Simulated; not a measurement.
Elements on the sites of an ideal fluorite lattice, at a guessed lattice constant:

```xyz
24
Lattice="-5.3203 5.3203 0.0000 -5.3203 0.0000 5.3203 0.0000 5.3203 5.3203" Properties=species:S:1:pos:R:3 pbc="T T T"
F    -9.3105    6.6504    6.6504
F    -6.6504    3.9902    6.6504
F    -6.6504    6.6504    3.9902
F    -9.3105    9.3105    9.3105
F    -3.9902    3.9902    3.9902
F    -6.6504    6.6504    9.3105
F    -6.6504    9.3105    6.6504
F    -3.9902    6.6504    6.6504
F    -6.6504    3.9902    3.9902
F    -3.9902    1.3301    3.9902
F    -3.9902    3.9902    1.3301
F    -6.6504    6.6504    6.6504
F    -1.3301    1.3301    1.3301
F    -3.9902    3.9902    6.6504
F    -3.9902    6.6504    3.9902
F    -1.3301    3.9902    3.9902
Ca   -2.6601    2.6601    0.0000
Ca    0.0000    2.6601    2.6601
Ca   -2.6601    5.3203    2.6601
Ca   -5.3203    5.3203    5.3203
Sr    0.0000    0.0000    0.0000
Sr   -2.6601    0.0000    2.6601
Sr   -5.3203    2.6601    2.6601
Sr   -2.6601    2.6601    5.3203
```

Cell and atoms were relaxed without symmetry on coarser meshes and computed once more. Method: DFT PBE, scalar-relativistic, plane waves, PAW.

Cutoff 420 eV; k points 3×3×3 on the computed 24-atom cell (Γ-centred); Gaussian smearing, width 0.02 eV; no spin polarisation.

The relaxation ran on 1×1×1 (shifted) and then 2×2×2 k points with a smearing of 0.1 eV, from sites shaken by 0.02 Å.

Q: What does the relaxation give?

A: A volume of 15.36 Å³/atom and a gap on the mesh of 6.75 eV. It lies 3.91 eV/atom below the elements' standard states (static lattices, no corrections for gases). The atoms leave their sites by 0.06 Å (root mean square) and 0.10 Å at most, and the cell stretches by up to 0.0 % at fixed volume.

```xyz
24
Lattice="-5.6914 5.6913 -0.0010 -5.6911 -0.0006 5.6904 0.0002 5.6905 5.6899" Properties=species:S:1:pos:R:3 pbc="T T T"
F    -9.9650    7.1123    7.2078
F    -7.1175    4.2616    7.1138
F    -7.0278    7.1117    4.2720
F    -9.9639    9.8642    9.9623
F    -4.2736    4.3564    4.2734
F    -7.2103    7.1120    9.9637
F    -7.1205    9.9583    7.1185
F    -4.2727    7.1114    7.0257
F    -7.1119    4.2605    4.3557
F    -4.2657    1.4113    4.2636
F    -4.1765    4.2602    1.4206
F    -7.1114    7.0120    7.1101
F    -1.4208    1.5040    1.4216
F    -4.3590    4.2599    7.1112
F    -4.2700    7.1058    4.2670
F    -1.4204    4.2594    4.1736
Ca   -2.8471    8.5310    5.6913
Ca   -5.6926    8.5309    2.8464
Ca   -2.8474    5.6858    2.8466
Ca   -5.6929    5.6852    5.6915
Sr   -5.6930   11.3762    5.6903
Sr   -8.5389   11.3757    8.5359
Sr   -5.6929    8.5300    8.5363
Sr   -8.5383    8.5307    5.6907
```

The gap is read on a mesh, which can miss the band edges, so it can be too wide.

Cost: 2 runs of about 4.4 core-minutes in all (earlier runs that led there not counted), on Arm Neoverse V1 (shared hosts).